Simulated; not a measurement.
input.yaml

```yaml
crystal:
  lattice:
    - [2.700423438, 0.0, 0.0]
    - [0.0, 2.700423438, 0.0]
    - [0.0, 0.0, 2.700423438]
  atoms:
    - { symbol: Co, position: [0.0, 0.0, 0.0], spin: 1.655, spin_axis: [0, 0, 1] }
    - { symbol: Co, position: [0.5, 0.5, 0.5], spin: 1.655, spin_axis: [0, 0, 1] }
hamiltonian:
  xc: lda
  pseudopotentials:
    kind: paw_fr
    paw:
      Co: "pseudopotentials/Co.paw"
basis:
  ecutwfc: 420
  fft_grid_basis: typed
kpoints:
  mp_grid: { grid: [12, 12, 12], shift: [0, 0, 0] }
magnetization:
  noncollinear: true
  spin_orbit: true
scf:
  occupations: { method: fermi_dirac, width: 0.05 }
```

Output

```
Warning: the record states the generating functional pbe (its physics header spells it `PBE`), which answers neither for hamiltonian.xc's functional nor for the lda family's — results may be inconsistent (PPs are generated against a specific XC)
Engine: dft, x86_64-unknown-linux-gnu
Pseudopotentials: kind: paw_fr
Pseudopotential: Co, paw_fr, valence charge 17, recommended cutoff 420 eV (normal) 
Functional definition: SPW92
  exchange = slater_x
  correlation = pw_c
Crystal: 2 atoms, lattice volume = 19.692 Å³
Basis set: ecut = 420 eV, 389 PW (Γ)
Bands: 42, of which v1, the nominal top of the filled ones, is band 34 counted from 1 (33 counted from 0)
Symmetry: 16 space group operations + 16 with time reversal
Magnetic group: BNS 139.537 (UNI 1197), of the structure as read, at distance tolerance 2.7e-5 Å
k-points: 196 of 1728 (time reversal used)
Projection manifold: j_resolved (fully-relativistic pseudo-atomic orbitals)
Non-local potential: Co, projectors of the file, l = 0: 3, l = 1: 4, l = 2: 6, l = 3: 2
PAW form: soft (Blöchl's): semilocal exchange-correlation on the pseudo side does not see the compensation charge
PAW frozen core: Co, regenerated for the run's functional, and the local potential with it (the file was generated under x = pbe(κ = 0.804, μ = 0.2195149727645171), c = pbe(β = 0.06672455060314922))
PAW one-centre angular grid: Co, 590 points (default); XC on 64 Gauss nodes
Initial density: superposition of atomic densities (chi_scale 0.1, normalization cell)
Starting moments: Σ|m| = 3.31 μB on 2 of 2 sites
Initial wavefunctions: pseudopotential atomic-orbital guess
Functional: x = slater, c = lda
iter 1 solved again at ethr=1.74e-3 eV; its pass at ethr=3.10e-3 eV (dr2=5.92e-1 eV) is discarded
SCF iter   1: F=—  HF=-10125.714691 eV  |F-HF|=—  |Δ(HF+E_count)|=         —  Δρ=7.88e-2  dr2=6.13e-1  dr2_m=2.59e-1  ethr=1.74e-3  |M|=3.16e0 ∫|m|=3.19e0 μB  |m|>n=0.0e0 m-floor=0.0e0 τ_xc=0.0e0  β_m=1.00  ⟨swp⟩=1.1  Hψ=50730  notcnv=0
SCF iter   2: F=—  HF=-10125.601154 eV  |F-HF|=—  |Δ(HF+E_count)|=   1.14e-1  Δρ=2.97e-2  dr2=8.70e-2  dr2_m=1.10e-2  ethr=1.74e-3  |M|=3.15e0 ∫|m|=3.25e0 μB  |m|>n=0.0e0 m-floor=0.0e0 τ_xc=3.7e-20  β_m=1.00  ⟨swp⟩=2.1  Hψ=13157  notcnv=0
SCF iter   3: F=—  HF=-10125.615261 eV  |F-HF|=—  |Δ(HF+E_count)|=   1.41e-2  Δρ=9.11e-3  dr2=4.69e-3  dr2_m=1.42e-3  ethr=2.56e-4  |M|=3.16e0 ∫|m|=3.28e0 μB  |m|>n=0.0e0 m-floor=0.0e0 τ_xc=6.5e-20  β_m=1.00  ⟨swp⟩=2.3  Hψ=14539  notcnv=0  defer=107
SCF iter   4: F=—  HF=-10125.653720 eV  |F-HF|=—  |Δ(HF+E_count)|=   3.85e-2  Δρ=3.95e-3  dr2=1.41e-3  dr2_m=3.50e-4  ethr=1.38e-5  |M|=3.17e0 ∫|m|=3.29e0 μB  |m|>n=0.0e0 m-floor=0.0e0 τ_xc=8.1e-20  β_m=1.00  ⟨swp⟩=2.4  Hψ=16560  notcnv=0  defer=107
SCF iter   5: F=—  HF=-10125.678418 eV  |F-HF|=—  |Δ(HF+E_count)|=   2.47e-2  Δρ=3.51e-3  dr2=1.17e-3  dr2_m=5.60e-4  ethr=4.14e-6  |M|=3.18e0 ∫|m|=3.31e0 μB  |m|>n=0.0e0 m-floor=0.0e0 τ_xc=9.9e-20  β_m=1.00  ⟨swp⟩=2.0  Hψ=13375  notcnv=0  defer=107
SCF iter   6: F=—  HF=-10125.691015 eV  |F-HF|=—  |Δ(HF+E_count)|=   1.26e-2  Δρ=2.92e-3  dr2=4.65e-4  dr2_m=3.88e-4  ethr=3.45e-6  |M|=3.20e0 ∫|m|=3.33e0 μB  |m|>n=0.0e0 m-floor=0.0e0 τ_xc=1.1e-19  β_m=1.00  ⟨swp⟩=2.1  Hψ=10635  notcnv=0  defer=107
SCF iter   7: F=—  HF=-10125.698088 eV  |F-HF|=—  |Δ(HF+E_count)|=   7.07e-3  Δρ=2.20e-3  dr2=1.56e-4  dr2_m=2.19e-4  ethr=1.37e-6  |M|=3.21e0 ∫|m|=3.34e0 μB  |m|>n=0.0e0 m-floor=0.0e0 τ_xc=1.2e-19  β_m=1.00  ⟨swp⟩=2.0  Hψ=14015  notcnv=0  defer=107
SCF iter   8: F=—  HF=-10125.702176 eV  |F-HF|=—  |Δ(HF+E_count)|=   4.09e-3  Δρ=1.94e-3  dr2=3.99e-6  dr2_m=1.72e-4  ethr=4.58e-7  |M|=3.22e0 ∫|m|=3.36e0 μB  |m|>n=0.0e0 m-floor=0.0e0 τ_xc=1.2e-19  β_m=1.00  ⟨swp⟩=2.0  Hψ=14759  notcnv=0  defer=107
SCF iter   9: F=—  HF=-10125.704532 eV  |F-HF|=—  |Δ(HF+E_count)|=   2.36e-3  Δρ=1.37e-3  dr2=1.02e-6  dr2_m=8.58e-5  ethr=1.17e-8  |M|=3.23e0 ∫|m|=3.36e0 μB  |m|>n=0.0e0 m-floor=0.0e0 τ_xc=1.3e-19  β_m=1.00  ⟨swp⟩=2.4  Hψ=15362  notcnv=0  defer=107
SCF iter  10: F=—  HF=-10125.705993 eV  |F-HF|=—  |Δ(HF+E_count)|=   1.46e-3  Δρ=1.14e-3  dr2=9.11e-6  dr2_m=5.91e-5  ethr=3.01e-9  |M|=3.23e0 ∫|m|=3.37e0 μB  |m|>n=0.0e0 m-floor=0.0e0 τ_xc=1.3e-19  β_m=0.30  ⟨swp⟩=3.0  Hψ=18195  notcnv=0  defer=107
Mixer restart at iter 10: flushing history
spin-set hold released at iteration 10 (site moments contracting): the magnetisation degrees of freedom join the quasi-Newton model from the next iteration; the mixer history was flushed
SCF iter  11: F=—  HF=-10125.707006 eV  |F-HF|=—  |Δ(HF+E_count)|=   1.01e-3  Δρ=1.60e-3  dr2=1.89e-6  dr2_m=1.16e-4  ethr=3.01e-9  |M|=3.24e0 ∫|m|=3.37e0 μB  |m|>n=0.0e0 m-floor=0.0e0 τ_xc=1.3e-19  β_m=0.60  ⟨swp⟩=3.0  Hψ=19951  notcnv=0  defer=107
SCF iter  12: F=—  HF=-10125.708197 eV  |F-HF|=—  |Δ(HF+E_count)|=   1.19e-3  Δρ=1.78e-3  dr2=2.00e-4  dr2_m=1.43e-4  ethr=3.01e-9  |M|=3.25e0 ∫|m|=3.39e0 μB  |m|>n=0.0e0 m-floor=0.0e0 τ_xc=1.3e-19  β_m=0.73  ⟨swp⟩=3.1  Hψ=21859  notcnv=0  defer=107
SCF iter  13: F=—  HF=-10125.708274 eV  |F-HF|=—  |Δ(HF+E_count)|=   7.72e-5  Δρ=2.18e-3  dr2=4.84e-4  dr2_m=9.67e-6  ethr=3.01e-9  |M|=3.25e0 ∫|m|=3.39e0 μB  |m|>n=0.0e0 m-floor=0.0e0 τ_xc=1.4e-19  β_m=0.59  ⟨swp⟩=3.7  Hψ=22615  notcnv=0  defer=107
SCF iter  14: F=—  HF=-10125.708185 eV  |F-HF|=—  |Δ(HF+E_count)|=   8.90e-5  Δρ=8.29e-4  dr2=6.98e-5  dr2_m=1.36e-6  ethr=3.01e-9  |M|=3.25e0 ∫|m|=3.40e0 μB  |m|>n=0.0e0 m-floor=0.0e0 τ_xc=1.4e-19  β_m=0.80  ⟨swp⟩=3.0  Hψ=18887  notcnv=0  defer=105
SCF iter  15: F=—  HF=-10125.708171 eV  |F-HF|=—  |Δ(HF+E_count)|=   1.44e-5  Δρ=1.58e-4  dr2=2.55e-6  dr2_m=4.55e-8  ethr=3.01e-9  |M|=3.26e0 ∫|m|=3.40e0 μB  |m|>n=0.0e0 m-floor=0.0e0 τ_xc=1.4e-19  β_m=0.87  ⟨swp⟩=3.0  Hψ=17413  notcnv=0  defer=105
SCF iter  16: F=-10125.708170 eV  HF=-10125.708170 eV  |F-HF|=2.46e-8  |Δ(HF+E_count)|=   5.39e-7  Δρ=1.58e-5  dr2=2.53e-8  dr2_m=4.20e-10  ethr=2.94e-10  |M|=3.26e0 ∫|m|=3.40e0 μB  |m|>n=0.0e0 m-floor=0.0e0 τ_xc=1.4e-19  ⟨swp⟩=2.0  Hψ=25201  notcnv=0
SCF 1 converged in 16 iterations: F = -10125.708170 eV  dr2 = 2.53e-8
SCF converged after 16 iterations
Magnetization: |M| = 3.2556 μB,  M = (-0.0000, +0.0000, +3.2556) μB
Absolute magnetization: 3.3979 μB (∫|m|, with the PAW one-centre terms)
  site 0: m = (+0.0000, -0.0000, +1.6563) μB, |m| = 1.6563 μB  (R = 0.96 Å)
  site 1: m = (+0.0000, -0.0000, +1.6563) μB, |m| = 1.6563 μB  (R = 0.96 Å)
Free energy (F): -10125.708170 eV
Harris-Foulkes:  -10125.708170 eV  (|F-HF|=2.46e-8)
Internal energy: -10125.681334 eV  (E = F + TS)
E sigma→0 (E₀):  -10125.694752 eV
Entropy (-TS):   -0.026837 eV (-13.418 meV/atom)
Fermi energy:    20.831923 eV
--- Per-component energies (eV) ---
  E_band       = -421.324260
  E_kinetic    = 913.379214
  E_local      = -5393.199046  (includes V_loc(G=0)·N_el)
  E_nonlocal   = 919.795059
  E_hartree    = 2265.395992
  E_xc         = -317.335951
  E_vxc        = -412.002644  (∫ρ·V_xc dr)
  E_paw        = -2906.303029  (= ΣΔE_a)
  E_vpaw       = -980.073510  (= ΣTr[D̂ρ^β])
  E_aug_tail   = 0.000056  (compensation charges beyond the density's cutoff)
  E_ewald      = -5608.254189
  E_core_change = 0.840561  (= ΣΔE_core)
  E_smearing   = -0.026837  (= −TS)
  E_closure    = 0.000000  (closes the sum)
  Σ components = -10125.708170   (vs F -10125.708170, Δ=0.00e0)
```

The run behind this (2 atoms in its input) needed 42 s on 2 threads (processor not recorded). The program was a development build.
